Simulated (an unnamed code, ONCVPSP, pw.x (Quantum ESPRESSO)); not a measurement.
Ti: does the ONCV potential hold in the solid?

| Quantity | Value |
| --- | --- |
| Element | Ti (Z = 22) |
| Generator | ONCVPSP 4.0.1.1 (patched build) |
| Type | optimised norm-conserving Vanderbilt (ONCV) |
| Functional | LDA (Perdew-Wang 92) |
| Relativity | scalar-relativistic |
| Frozen core | [Ar] |
| Valence charge | 4 |
| Reference configuration | 3d2 4s2 |
| Partial waves | 4s: rc 2.26 bohr, ncon 4, nbas 7, qcut 2.9 1/bohr, 2 projectors, debl 3.5 Ha; p scattering state at 0.32 Ha: rc 2.46 bohr, ncon 4, nbas 8, qcut 2.7 1/bohr, 2 projectors, debl 0.9 Ha; 3d: rc 1.52 bohr, ncon 4, nbas 8, qcut 9.6 1/bohr, 3 projectors, debl 1.8 Ha |
| Local potential | polynomial inside 1.24 bohr (lpopt 5, dvloc0 0 Ha) |
| Core correction | Teter function, fcfact 3.25, rcfact 1.7 |

Atomic tests: cutoffs needed: 36 Ha and 41 Ha (the cutoffs (Ha) at which the residual kinetic energy of the hardest occupied pseudo-wave falls to 1 and 0.1 mHa per electron); ghost test: no bound ghost flagged; GHOST(+) flagged for s at 5.5 eV, p at 37.5 eV; configuration tests: 2 of 4 tests not solved or not reliable.

Crystal test: bcc Ti in pw.x 7.5, no spin, 15³ k-points, Fermi–Dirac smearing 0.01 Ry, cutoffs 95/380 Ry. The reference is all-electron LAPW (unnamed code) with the same functional, mesh and smearing; V0 and B0 come from Birch–Murnaghan fits to the pressures at five volumes. Errors are pseudo minus all-electron; Δ is the rms difference of the E(V) curves that follow from these fits, minima aligned, over ±6 % about the mean V0. Mesh and smearing are coarse, so the numbers serve the comparison and aren't converged zero-temperature values; the lattice is a test structure that the element need not adopt.

All-electron: a0 = 3.173 Å (V0 = 15.97 Å³/atom), B0 = 117.6 GPa.

How far does the potential miss the all-electron equation of state?

mean pressure error (GPa): +16.13. The pressure does not cross zero within the volumes sampled, so no fit is given. This is a poor potential for the solid. The generator flags a localised state at positive energy (s at 5 eV, p at 38 eV). Atomic configuration tests: 2 of 4 tests not solved or not reliable.

```
V (Å³/atom)  P all-electron (GPa)  P pseudo (GPa)
     15.124                  6.96           25.53
     15.522                  3.47           20.71
     15.920                  0.34           16.36
     16.318                 -2.48           12.44
     16.716                 -5.00            8.89
```

At the middle volume, how do free energy and pressure move when the wave cutoff is lowered (ecutrho kept at four times it)?

| cutoff (Ry) | shift of F (meV/atom) | shift of P (GPa) |
| --- | --- | --- |
| 43 | +2287.4 | -61.46 |
| 57 | +479.4 | -23.95 |
| 76 | +23.7 | -2.07 |

Input at the middle volume:

```
&control
  calculation='scf', prefix='x', pseudo_dir='./', outdir='./tmp', tstress=.true., disk_io='low'
/
&system
  ibrav=0, nat=1, ntyp=1, ecutwfc=95, ecutrho=380, nbnd=9,
  occupations='smearing', smearing='fd', degauss=0.01
/
&electrons
  conv_thr=1e-09, mixing_beta=0.4, electron_maxstep=70
/
ATOMIC_SPECIES
Ti 1.0 Ti.UPF
CELL_PARAMETERS angstrom
  -1.58475096 1.58475096 1.58475096
  1.58475096 -1.58475096 1.58475096
  1.58475096 1.58475096 -1.58475096
ATOMIC_POSITIONS crystal
Ti 0.0000 0.0000 0.0000
K_POINTS automatic
15 15 15 0 0 0
```

```bash
pw.x < Ti.scf.in > Ti.scf.out
```

Lines of the output:

```
Message from routine setup:
     using ibrav=0 with symmetry is DISCOURAGED, use correct ibrav instead
     lattice parameter (alat)  =       5.1871  a.u.
     unit-cell volume          =     107.4335 (a.u.)^3
     number of electrons       =         4.00
     number of Kohn-Sham states=            9
     kinetic-energy cutoff     =      95.0000  Ry
     charge density cutoff     =     380.0000  Ry
     scf convergence threshold =      1.0E-09
     Exchange-correlation= SLA  PW   NOGX NOGC
     number of k points=   120  Fermi-Dirac smearing, width (Ry)=  0.0100
     iteration #  1     ecut=    95.00 Ry     beta= 0.40
     c_bands:  1 eigenvalues not converged
     total energy              =      -8.36714187 Ry
     estimated scf accuracy    <       0.01048923 Ry
     iteration #  2     ecut=    95.00 Ry     beta= 0.40
     total energy              =      -8.36827001 Ry
     estimated scf accuracy    <       0.00038405 Ry
     iteration #  3     ecut=    95.00 Ry     beta= 0.40
     c_bands:  1 eigenvalues not converged
     c_bands:  2 eigenvalues not converged
     c_bands:  1 eigenvalues not converged
     c_bands:  2 eigenvalues not converged
     c_bands:  2 eigenvalues not converged
     c_bands:  1 eigenvalues not converged
     total energy              =      -8.36842660 Ry
     estimated scf accuracy    <       0.00001695 Ry
     iteration #  4     ecut=    95.00 Ry     beta= 0.40
     total energy              =      -8.36843149 Ry
     estimated scf accuracy    <       0.00000220 Ry
     iteration #  5     ecut=    95.00 Ry     beta= 0.40
     total energy              =      -8.36843227 Ry
     estimated scf accuracy    <       0.00000011 Ry
     iteration #  6     ecut=    95.00 Ry     beta= 0.40
     total energy              =      -8.36843235 Ry
     estimated scf accuracy    <          4.2E-09 Ry
     iteration #  7     ecut=    95.00 Ry     beta= 0.40
     the Fermi energy is     9.0481 ev
!    total energy              =      -8.36843235 Ry
     estimated scf accuracy    <          1.0E-10 Ry
     smearing contrib. (-TS)   =      -0.00930910 Ry
     The total energy is F=E-TS. E is the sum of the following terms:
     one-electron contribution =       5.40109007 Ry
     hartree contribution      =       0.26783041 Ry
     xc contribution           =      -4.30639305 Ry
     ewald contribution        =      -9.72165068 Ry
     convergence has been achieved in   7 iterations
          total   stress  (Ry/bohr**3)                   (kbar)     P=      163.60
```

The run at the middle volume (120 k-points, 7 iterations) took about 28 s on one core of a shared host (AMD EPYC 7R43 64-Core Processor, 256 threads, 1004 GiB, load 143).
